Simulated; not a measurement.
# How the conductance of Ti/MgO/Al changes with thickness, part 2 of 3

Aim: the conductance of Ti/MgO/Al junctions as the barrier thickens. The lower electrode is Ti hcp(0001), the upper one Al fcc(111); the barrier is MgO rock salt(111) (O and Mg faces). In the first transport cell, after relaxation, the nearest pair of electrode and barrier is Ti–O at 1.83 Å, along the normal, at the lower face and Al–Mg at 2.95 Å, at a slant, at the upper one. All share a net of side 2.93 Å, which strains the lower electrode by +0.0 %, the upper one by +2.6 % and the barrier by -2.5 %, against typed lattice constants near PBE's. The first steps treat the bulk electrodes alone.

PBE DFT, plane waves, PAW files (the session's first sound run).

So far, transmission at the Fermi level (a spin, zone mean): step 5 (transmission over a wide range of energy) 0.00105. Also channels of the lower lead: step 5 0.593.

## Step 6: Conductance on a fine mesh, atomic planes in the barrier 4, gap between the electrodes 7.86 Å

System of this step: Ti/MgO/Al. The cell holds 23 atoms: 11 Ti, 2 O, 2 Mg and 8 Al. Cell: a = 2.930 Å, b = 2.930 Å, c = 61.174 Å, α = 90.0°, β = 90.0°, γ = 120.0°. Regions: left electrode, 11 atoms (11 Ti); barrier, 4 atoms (2 O and 2 Mg); right electrode, 8 atoms (8 Al). Vacuum lies along c.

The conductance needs T(E) within ten thermal energies of the Fermi level, on steps under 1.5 kT, and a finer mesh (36×36), since the current can rest on few wavevectors.

input.yaml

```yaml
crystal:
  lattice:
    - [2.93, 0.0, 0.0]
    - [-1.465, 2.5374544331, 0.0]
    - [0.0, 0.0, 61.1743432001]
  atoms:
    - { symbol: Ti, position: [0.0, 0.0, 0.1144270561] }
    - { symbol: Ti, position: [0.33333333, 0.66666667, 0.1525712916] }
    - { symbol: Ti, position: [0.0, 0.0, 0.1907155271] }
    - { symbol: Ti, position: [0.33333333, 0.66666667, 0.2288597626] }
    - { symbol: Ti, position: [0.0, 0.0, 0.2670039982] }
    - { symbol: Ti, position: [0.33333333, 0.66666667, 0.3051482337] }
    - { symbol: Ti, position: [0.0, 0.0, 0.3432924692] }
    - { symbol: Ti, position: [0.33333333, 0.66666667, 0.3814367047] }
    - { symbol: Ti, position: [0.0, 0.0, 0.4195809403] }
    - { symbol: Ti, position: [0.33333333, 0.66666667, 0.4577251758] }
    - { symbol: Ti, position: [0.0, 0.0, 0.4960332583] }
    - { symbol: O, position: [0.0, 0.0, 0.5260248151] }
    - { symbol: Mg, position: [0.33333333, 0.66666667, 0.544038459] }
    - { symbol: O, position: [0.66666667, 0.33333333, 0.5652191147] }
    - { symbol: Mg, position: [0.0, 0.0, 0.5850337218] }
    - { symbol: Al, position: [0.33333333, 0.66666667, 0.6245764544] }
    - { symbol: Al, position: [0.66666667, 0.33333333, 0.6615739326] }
    - { symbol: Al, position: [0.0, 0.0, 0.6989071011] }
    - { symbol: Al, position: [0.33333333, 0.66666667, 0.7362402697] }
    - { symbol: Al, position: [0.66666667, 0.33333333, 0.7735734382] }
    - { symbol: Al, position: [0.0, 0.0, 0.8109066068] }
    - { symbol: Al, position: [0.33333333, 0.66666667, 0.8482397754] }
    - { symbol: Al, position: [0.66666667, 0.33333333, 0.8855729439] }
kpoints:
  mp_grid: { grid: [12, 12, 1] }
scf:
  occupations: { method: fermi_dirac, width: 0.1 }
  max_iter: 150
hamiltonian:
  xc: pbe
output:
  transmission:
    kmesh: [36, 36]
    e_range: [-0.26, 0.27]
    de: 0.0375
    leads: [[4, 6], [19, 20]]
```

Launch:

```console
$ dft run input.yaml --threads 4 --pin off --max-ram 12288MiB --backend cpu --events-out ev --progress --plain --runs-dir out
```

It took 1.9 min on 4 threads of Intel Xeon Platinum 8488C (Sapphire Rapids), shared host; peak memory 1.8 GiB.

This step gave:

| Quantity | Value |
| --- | --- |
| free energy | -36782.3370 eV |
| Fermi energy | 8.059 eV |
| transmission at the Fermi level (a spin, zone mean) | 0.009728 |
| channels of the lower lead | 0.6667 |
| channels of the upper lead | 1.353 |
| ballistic conductance of the lower lead | 6.81e14 S/m² |
| ballistic conductance of the upper lead | 1.41e15 S/m² |
| junction conductance | 9.92e12 S/m² |
| error estimates by source, in the log's order | 0.1, 0.5, 9.6, 15.2, 3.7 % |
| resistance-area product beyond the leads | 0.09970 Ω um² |

One spin. The transmission, zone mean by energy, zero at the Fermi level:

| energy (eV) | transmission, zone mean |
| --- | --- |
| -0.260 | 0.00797 |
| -0.223 | 0.00776 |
| -0.185 | 0.00804 |
| -0.147 | 0.00873 |
| -0.110 | 0.00852 |
| -0.072 | 0.00886 |
| -0.035 | 0.00919 |
| 0.003 | 0.00973 |
| 0.040 | 0.00938 |
| 0.077 | 0.0100 |
| 0.115 | 0.0108 |
| 0.152 | 0.0114 |
| 0.190 | 0.0118 |
| 0.228 | 0.0170 |
| 0.265 | 0.0134 |

One spin. Table of open channels, zone mean by energy, zero at the Fermi level:

| energy (eV) | lower lead | upper lead |
| --- | --- | --- |
| -0.260 | 0.486 | 1.28 |
| -0.223 | 0.514 | 1.29 |
| -0.185 | 0.573 | 1.28 |
| -0.147 | 0.605 | 1.30 |
| -0.110 | 0.573 | 1.31 |
| -0.072 | 0.596 | 1.31 |
| -0.035 | 0.637 | 1.33 |
| 0.003 | 0.667 | 1.35 |
| 0.040 | 0.681 | 1.36 |
| 0.077 | 0.699 | 1.38 |
| 0.115 | 0.755 | 1.42 |
| 0.152 | 0.843 | 1.41 |
| 0.190 | 0.940 | 1.40 |
| 0.228 | 0.991 | 1.42 |
| 0.265 | 1.05 | 1.45 |

Transmission over k1 and k2. At 0.0025 eV from the Fermi level.

Values, 12 rows by 16 columns, each cell a mean:
```
0.000 0.000 0.000 0.000 0.000 0.000 0.000 0.000 0.000 0.000 0.002 0.008 0.004 0.006 0.005 0.000
0.000 0.000 0.000 0.000 0.000 0.000 0.000 0.000 0.000 0.000 0.001 0.007 0.005 0.001 0.006 0.006
0.001 0.000 0.000 0.000 0.000 0.000 0.000 0.000 0.000 0.000 0.000 0.002 0.003 0.003 0.004 0.004
0.001 0.000 0.000 0.000 0.003 0.027 0.049 0.035 0.014 0.000 0.000 0.000 0.001 0.005 0.007 0.008
0.000 0.000 0.000 0.000 0.014 0.063 0.077 0.082 0.067 0.053 0.009 0.000 0.000 0.000 0.000 0.000
0.000 0.000 0.000 0.000 0.006 0.044 0.081 0.077 0.074 0.079 0.045 0.007 0.000 0.000 0.000 0.000
0.000 0.000 0.000 0.000 0.000 0.016 0.063 0.082 0.078 0.085 0.065 0.040 0.000 0.000 0.000 0.000
0.001 0.002 0.001 0.000 0.000 0.000 0.014 0.044 0.056 0.067 0.045 0.041 0.000 0.000 0.000 0.000
0.005 0.007 0.008 0.004 0.000 0.000 0.000 0.000 0.015 0.034 0.027 0.006 0.000 0.000 0.000 0.000
0.004 0.003 0.000 0.001 0.005 0.001 0.000 0.000 0.000 0.000 0.000 0.000 0.000 0.000 0.000 0.000
0.001 0.007 0.005 0.001 0.008 0.006 0.000 0.000 0.000 0.000 0.000 0.000 0.000 0.000 0.000 0.000
0.000 0.001 0.004 0.004 0.005 0.004 0.000 0.000 0.000 0.000 0.000 0.001 0.001 0.000 0.000 0.000
```
Columns: k1 (b1) from -0.5 to 0.472; rows upwards: k2 (b2) from -0.5 to 0.472.

G = 9.9e12 S/m² (1/G = 0.101 Ω µm²). The largest error estimate is 15 %, from the leads' potential steps. In the worse lead the potential repeats within 14 meV, which the program lets pass, though it still puts 15 % of error on the junction's conductance through them. By hand, Landauer's formula with T at one energy: G = (e²/h) ΣT / A = 3.874e-5 S × 0.0195 / 7.435 Å² = 1.0e13 S/m², with T summed over both spins. The printed value averages T over the Fermi window and is 0.98 times this.

## Step 7: Conductance on a fine mesh, 25 atoms

System of this step: Ti/MgO/Al. The cell holds 25 atoms: 11 Ti, 3 O, 3 Mg and 8 Al. Its edges and angles: a = 2.930 Å, b = 2.930 Å, c = 63.651 Å, α = 90.0°, β = 90.0°, γ = 120.0°. Regions: left electrode, 11 atoms (11 Ti); barrier, 6 atoms (3 O and 3 Mg); right electrode, 8 atoms (8 Al). Vacuum lies along c.

Barrier layers are added or taken out in the middle, and the relaxed faces stay.

input.yaml

```yaml
crystal:
  lattice:
    - [2.93, 0.0, 0.0]
    - [-1.465, 2.5374544331, 0.0]
    - [0.0, 0.0, 63.6505917987]
  atoms:
    - { symbol: Ti, position: [0.0, 0.0, 0.1099754111] }
    - { symbol: Ti, position: [0.33333333, 0.66666667, 0.1466356917] }
    - { symbol: Ti, position: [0.0, 0.0, 0.1832959723] }
    - { symbol: Ti, position: [0.33333333, 0.66666667, 0.2199562529] }
    - { symbol: Ti, position: [0.0, 0.0, 0.2566165335] }
    - { symbol: Ti, position: [0.33333333, 0.66666667, 0.293276814] }
    - { symbol: Ti, position: [0.0, 0.0, 0.3299370946] }
    - { symbol: Ti, position: [0.33333333, 0.66666667, 0.3665973752] }
[... 13 atom lines left out ...]
    - { symbol: Al, position: [0.33333333, 0.66666667, 0.7823822873] }
    - { symbol: Al, position: [0.66666667, 0.33333333, 0.8182630545] }
    - { symbol: Al, position: [0.0, 0.0, 0.8541438217] }
    - { symbol: Al, position: [0.33333333, 0.66666667, 0.8900245889] }
kpoints:
  mp_grid: { grid: [12, 12, 1] }
scf:
  occupations: { method: fermi_dirac, width: 0.1 }
  max_iter: 150
hamiltonian:
  xc: pbe
output:
  transmission:
    kmesh: [36, 36]
    e_range: [-0.26, 0.27]
    de: 0.0375
    leads: [[4, 6], [21, 22]]
```

The job ended after 2.1 min (4 threads; peak memory 2 GiB; 6.9 min of CPU time).

Numbers from this step:

| Item | Value |
| --- | --- |
| free energy | -39276.4267 eV |
| Fermi energy | 8.193 eV |
| transmission at the Fermi level (a spin, zone mean) | 0.001236 |
| junction conductance | 1.24e12 S/m² |
| error estimates by source, in the log's order | 1, 1.8, 5.9, 11.9, 4.5 % |
| resistance-area product beyond the leads | 0.8083 Ω um² |

One spin. Table of transmission, zone mean by energy, zero at the Fermi level:

```
energy (eV)  transmission, zone mean
     -0.260                   7.0e-4
     -0.223                   7.2e-4
     -0.185                   7.8e-4
     -0.147                   8.9e-4
     -0.110                   9.3e-4
     -0.072                  0.00103
     -0.035                  0.00112
      0.003                  0.00124
      0.040                  0.00125
      0.077                  0.00124
      0.115                  0.00127
      0.152                  0.00131
      0.190                  0.00127
      0.228                  0.00175
      0.265                  0.00122
```

One spin. Open channels, zone mean against energy, zero at the Fermi level:

```
energy (eV)  lower lead  upper lead
     -0.260       0.486        1.28
     -0.223       0.514        1.29
     -0.185       0.573        1.28
     -0.147       0.605        1.30
     -0.110       0.573        1.31
     -0.072       0.596        1.31
     -0.035       0.637        1.34
      0.003       0.667        1.35
      0.040       0.681        1.36
      0.077       0.699        1.38
      0.115       0.755        1.42
      0.152       0.843        1.41
      0.190       0.940        1.40
      0.228       0.991        1.42
      0.265        1.05        1.44
```

Transmission over k1 and k2. At 0.0025 eV from the Fermi level.

Ten even steps from '0' (0.00 × 1e-2) to '9' (1.61 × 1e-2), each cell a mean:
```
000000000000000000000000000000000000
000000000000000000000000000000000000
000000000000000000000000000000000000
000000000000000000000000000000000000
000000000000000000000000000000000000
000000000000000000000000000000000000
000000000001134432100000000000000000
000000000003134554222000000000000000
000000000005267899874420000000000000
000000000004268999998632000000000000
000000000001147998799962100000000000
000000000000124799999986230000000000
000000000000014468999986350000000000
000000000000000233577764240000000000
000000000000000001123432120000000000
000000000000000000001111000000000000
000000000000000000000000000000000000
000000000000000000000000000000000000
000000000000000000000000000000000000
000000000000000000000000000000000000
000000000000000000000000000000000000
000000000000000000000000000000000000
```
Columns: k1 (b1) from -0.5 to 0.472; rows upwards: k2 (b2) from -0.5 to 0.472.

G = 1.2e12 S/m² (1/G = 0.809 Ω µm²), 0.12 times the step before of this kind. The largest error estimate is 12 %, from the leads' potential steps. In the worse lead the potential repeats within 14 meV, which the program lets pass, though it still puts 12 % of error on the junction's conductance through them.

## Step 8: Conductance on a fine mesh, atomic planes in the barrier 8, gap between the electrodes 12.82 Å

System of this step: Ti/MgO/Al. The cell holds 27 atoms: 11 Ti, 4 O, 4 Mg and 8 Al. Its edges and angles: a = 2.930 Å, b = 2.930 Å, c = 66.127 Å, α = 90.0°, β = 90.0°, γ = 120.0°. Regions: left electrode, 11 atoms (11 Ti); barrier, 8 atoms (4 O and 4 Mg); right electrode, 8 atoms (8 Al). Vacuum lies along c.

input.yaml

```yaml
crystal:
  lattice:
    - [2.93, 0.0, 0.0]
    - [-1.465, 2.5374544331, 0.0]
    - [0.0, 0.0, 66.1268403973]
  atoms:
    - { symbol: Ti, position: [0.0, 0.0, 0.1058571672] }
    - { symbol: Ti, position: [0.33333333, 0.66666667, 0.141144632] }
    - { symbol: Ti, position: [0.0, 0.0, 0.1764320969] }
    - { symbol: Ti, position: [0.33333333, 0.66666667, 0.2117195617] }
    - { symbol: Ti, position: [0.0, 0.0, 0.2470070265] }
    - { symbol: Ti, position: [0.33333333, 0.66666667, 0.2822944914] }
    - { symbol: Ti, position: [0.0, 0.0, 0.3175819562] }
    - { symbol: Ti, position: [0.33333333, 0.66666667, 0.352869421] }
[... 15 atom lines left out ...]
    - { symbol: Al, position: [0.0, 0.0, 0.7905314073] }
    - { symbol: Al, position: [0.33333333, 0.66666667, 0.8250685491] }
    - { symbol: Al, position: [0.66666667, 0.33333333, 0.859605691] }
    - { symbol: Al, position: [0.0, 0.0, 0.8941428328] }
kpoints:
  mp_grid: { grid: [12, 12, 1] }
scf:
  occupations: { method: fermi_dirac, width: 0.1 }
  max_iter: 150
hamiltonian:
  xc: pbe
output:
  transmission:
    kmesh: [36, 36]
    e_range: [-0.26, 0.27]
    de: 0.0375
    leads: [[4, 6], [23, 24]]
```

The job ended after 2.4 min (4 threads; peak memory 2.2 GiB; 8.3 min of CPU time).

One spin. Table of transmission, zone mean by energy, zero at the Fermi level:

| energy (eV) | transmission, zone mean |
| --- | --- |
| -0.260 | 6.5e-5 |
| -0.223 | 7.1e-5 |
| -0.185 | 8.3e-5 |
| -0.147 | 1.0e-4 |
| -0.110 | 1.1e-4 |
| -0.072 | 1.3e-4 |
| -0.035 | 1.5e-4 |
| 0.003 | 1.7e-4 |
| 0.040 | 1.8e-4 |
| 0.077 | 1.9e-4 |
| 0.115 | 2.0e-4 |
| 0.152 | 2.0e-4 |
| 0.190 | 2.0e-4 |
| 0.228 | 2.4e-4 |
| 0.265 | 2.0e-4 |

G = 1.7e11 S/m² (1/G = 5.79 Ω µm²), 0.14 times the step before of this kind. The largest error estimate is 40 %, from the leads' potential steps. In the worse lead the potential repeats within 53 meV, which the program flags as too much for a lead, so G carries that doubt.

## Step 9: Conductance, atomic planes in the barrier 12, gap between the electrodes 17.77 Å

System of this step: Ti/MgO/Al. The cell holds 31 atoms: 11 Ti, 6 O, 6 Mg and 8 Al. Cell: a = 2.930 Å, b = 2.930 Å, c = 71.079 Å, α = 90.0°, β = 90.0°, γ = 120.0°. Regions: left electrode, 11 atoms (11 Ti); barrier, 12 atoms (6 O and 6 Mg); right electrode, 8 atoms (8 Al). Vacuum lies along c.

input.yaml

```yaml
crystal:
  lattice:
    - [2.93, 0.0, 0.0]
    - [-1.465, 2.5374544331, 0.0]
    - [0.0, 0.0, 71.0793375945]
  atoms:
    - { symbol: Ti, position: [0.0, 0.0, 0.098481503] }
    - { symbol: Ti, position: [0.33333333, 0.66666667, 0.1313102917] }
    - { symbol: Ti, position: [0.0, 0.0, 0.1641390804] }
    - { symbol: Ti, position: [0.33333333, 0.66666667, 0.1969678691] }
    - { symbol: Ti, position: [0.0, 0.0, 0.2297966578] }
    - { symbol: Ti, position: [0.33333333, 0.66666667, 0.2626254465] }
    - { symbol: Ti, position: [0.0, 0.0, 0.2954542352] }
    - { symbol: Ti, position: [0.33333333, 0.66666667, 0.3282830239] }
[... 19 atom lines left out ...]
    - { symbol: Al, position: [0.33333333, 0.66666667, 0.8051262622] }
    - { symbol: Al, position: [0.66666667, 0.33333333, 0.8372570071] }
    - { symbol: Al, position: [0.0, 0.0, 0.869387752] }
    - { symbol: Al, position: [0.33333333, 0.66666667, 0.901518497] }
kpoints:
  mp_grid: { grid: [12, 12, 1] }
scf:
  occupations: { method: fermi_dirac, width: 0.1 }
  max_iter: 150
hamiltonian:
  xc: pbe
output:
  transmission:
    kmesh: [36, 36]
    e_range: [-0.26, 0.27]
    de: 0.0375
    leads: [[4, 6], [27, 28]]
```

Elapsed: 2.8 min, on 4 threads; peak memory 2.6 GiB; 9.8 min of CPU time.

One spin. The transmission, zone mean by energy, zero at the Fermi level:

| energy (eV) | transmission, zone mean |
| --- | --- |
| -0.260 | 7.4e-7 |
| -0.223 | 8.9e-7 |
| -0.185 | 1.1e-6 |
| -0.147 | 1.6e-6 |
| -0.110 | 2.0e-6 |
| -0.072 | 2.7e-6 |
| -0.035 | 3.4e-6 |
| 0.003 | 4.4e-6 |
| 0.040 | 4.9e-6 |
| 0.077 | 5.5e-6 |
| 0.115 | 5.8e-6 |
| 0.152 | 6.2e-6 |
| 0.190 | 6.4e-6 |
| 0.228 | 7.0e-6 |
| 0.265 | 6.6e-6 |

G = 4.3e9 S/m² (1/G = 232 Ω µm²), 0.025 times the step before of this kind. The largest error estimate is 84 %, from the leads' potential steps. In the worse lead the potential repeats within 53 meV, which the program flags as too much for a lead, so G carries that doubt.

## Step 10: Conductance on a fine mesh, atomic planes in the barrier 14, gap between the electrodes 20.24 Å

System of this step: Ti/MgO/Al. The cell holds 33 atoms: 11 Ti, 7 O, 7 Mg and 8 Al. Cell: a = 2.930 Å, b = 2.930 Å, c = 73.556 Å, α = 90.0°, β = 90.0°, γ = 120.0°. Regions: left electrode, 11 atoms (11 Ti); barrier, 14 atoms (7 O and 7 Mg); right electrode, 8 atoms (8 Al). Vacuum lies along c.

input.yaml

```yaml
crystal:
  lattice:
    - [2.93, 0.0, 0.0]
    - [-1.465, 2.5374544331, 0.0]
    - [0.0, 0.0, 73.5555861931]
  atoms:
    - { symbol: Ti, position: [0.0, 0.0, 0.0951661235] }
    - { symbol: Ti, position: [0.33333333, 0.66666667, 0.1268897311] }
    - { symbol: Ti, position: [0.0, 0.0, 0.1586133388] }
    - { symbol: Ti, position: [0.33333333, 0.66666667, 0.1903369464] }
    - { symbol: Ti, position: [0.0, 0.0, 0.222060554] }
    - { symbol: Ti, position: [0.33333333, 0.66666667, 0.2537841616] }
    - { symbol: Ti, position: [0.0, 0.0, 0.2855077692] }
    - { symbol: Ti, position: [0.33333333, 0.66666667, 0.3172313769] }
[... 21 atom lines left out ...]
    - { symbol: Al, position: [0.0, 0.0, 0.811686686] }
    - { symbol: Al, position: [0.33333333, 0.66666667, 0.8427357495] }
    - { symbol: Al, position: [0.66666667, 0.33333333, 0.873784813] }
    - { symbol: Al, position: [0.0, 0.0, 0.9048338765] }
kpoints:
  mp_grid: { grid: [12, 12, 1] }
scf:
  occupations: { method: fermi_dirac, width: 0.1 }
  max_iter: 150
hamiltonian:
  xc: pbe
output:
  transmission:
    kmesh: [36, 36]
    e_range: [-0.26, 0.27]
    de: 0.0375
    leads: [[4, 6], [29, 30]]
```

The job ended after 2.9 min (4 threads; peak memory 2.7 GiB).

G = 7.4e8 S/m² (1/G = 1352 Ω µm²), 0.17 times the step before of this kind. The largest error estimate is 18 %, from the leads' distance from neutrality. In the worse lead the potential repeats within 14 meV, which the program lets pass, though it still puts 13 % of error on the junction's conductance through them.

## Step 11: Conductance on a fine mesh, atomic planes in the barrier 16, gap between the electrodes 22.72 Å

System of this step: Ti/MgO/Al. The cell holds 35 atoms: 11 Ti, 8 O, 8 Mg and 8 Al. Cell: a = 2.930 Å, b = 2.930 Å, c = 76.032 Å, α = 90.0°, β = 90.0°, γ = 120.0°. Regions: left electrode, 11 atoms (11 Ti); barrier, 16 atoms (8 O and 8 Mg); right electrode, 8 atoms (8 Al). Vacuum lies along c.

input.yaml

```yaml
crystal:
  lattice:
    - [2.93, 0.0, 0.0]
    - [-1.465, 2.5374544331, 0.0]
    - [0.0, 0.0, 76.0318347917]
  atoms:
    - { symbol: Ti, position: [0.0, 0.0, 0.0920666984] }
    - { symbol: Ti, position: [0.33333333, 0.66666667, 0.1227571133] }
    - { symbol: Ti, position: [0.0, 0.0, 0.1534475282] }
    - { symbol: Ti, position: [0.33333333, 0.66666667, 0.184137943] }
    - { symbol: Ti, position: [0.0, 0.0, 0.2148283579] }
    - { symbol: Ti, position: [0.33333333, 0.66666667, 0.2455187728] }
    - { symbol: Ti, position: [0.0, 0.0, 0.2762091877] }
    - { symbol: Ti, position: [0.33333333, 0.66666667, 0.3068996026] }
[... 23 atom lines left out ...]
    - { symbol: Al, position: [0.66666667, 0.33333333, 0.8178197825] }
    - { symbol: Al, position: [0.0, 0.0, 0.8478576222] }
    - { symbol: Al, position: [0.33333333, 0.66666667, 0.8778954619] }
    - { symbol: Al, position: [0.66666667, 0.33333333, 0.9079333016] }
kpoints:
  mp_grid: { grid: [12, 12, 1] }
scf:
  occupations: { method: fermi_dirac, width: 0.1 }
  max_iter: 150
hamiltonian:
  xc: pbe
output:
  transmission:
    kmesh: [36, 36]
    e_range: [-0.26, 0.27]
    de: 0.0375
    leads: [[4, 6], [31, 32]]
```

It took 3.2 min on 4 threads; peak memory 2.9 GiB; 11 min of CPU time.

G = 1.3e8 S/m² (1/G = 7632 Ω µm²), 0.18 times the step before of this kind. Apart from band edges and resonances, the largest error estimate is 55 %, from the leads' potential steps. For edges and narrow resonances that could lie between the energies solved the program puts 117 %, while dropping every other energy moves G by 2.5 %. In the worse lead the potential repeats within 53 meV, which the program flags as too much for a lead, so G carries that doubt.

[end of part 2 of 3]

[Logs are printed without paths, hosts, clocks, repeated set-up lines and the standing remarks that a program may print on its own settings, such as how far it seeks lower states.]

[Hosts, paths, dates, database ids (printed as entryN), source tags and the programs' standing remarks are cut or masked in the printed files.]
